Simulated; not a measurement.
# Two states of LiCaGd

```xyz
6
Lattice="0.0000 10.9381 0.0000 5.4690 0.0000 0.0000 2.7345 2.7345 -5.7565" Properties=species:S:1:pos:R:3 pbc="T T T"
Li    0.0000    0.0000    0.0000
Li    0.0000    5.4690    0.0000
Ca    5.4690    2.7345   -2.8783
Ca    5.4690    8.2035   -2.8783
Gd    2.7345    2.7345    0.0000
Gd    2.7345    8.2035    0.0000
```

Single point with PBE, with U = 4.1 eV and J = 0.47 eV on Gd f (all-electron-ortho-atomic projectors). Cutoff 420 eV, PAW datasets, 2×4×4 Γ-centred k mesh, fermi-dirac filling (width 0.1 eV).

State A: Gd5 up, Gd6 up (collinear spin). State B: Gd5 up, Gd6 down (collinear spin).

Q: Which state is lower, and how do they differ?

A: State B is lower by 11.7 meV an atom at zero smearing; in free energy at this smearing B lies -9.6 meV an atom from A.

```tsv
state	free energy (meV/atom)	largest moment in a small sphere (μB)	net moment (μB/cell)	gap on mesh (eV)	pressure (GPa)	largest force (eV/Å)
A	9.6	7.80	17.92	metal	-2.9	0.00
B	0.0	7.82	0.00	metal	-2.9	0.02
```

Origin: a known structure type with other elements, at an estimated volume, so it need not be a known compound. Caveats: the k mesh is coarse if the cell is a metal.

Run times: of two timed runs behind this (inputs of 6 atoms), the shorter needed 2.1 min of wall time and the longer 2.2 min, on one thread (processor not recorded). The program was a development build.
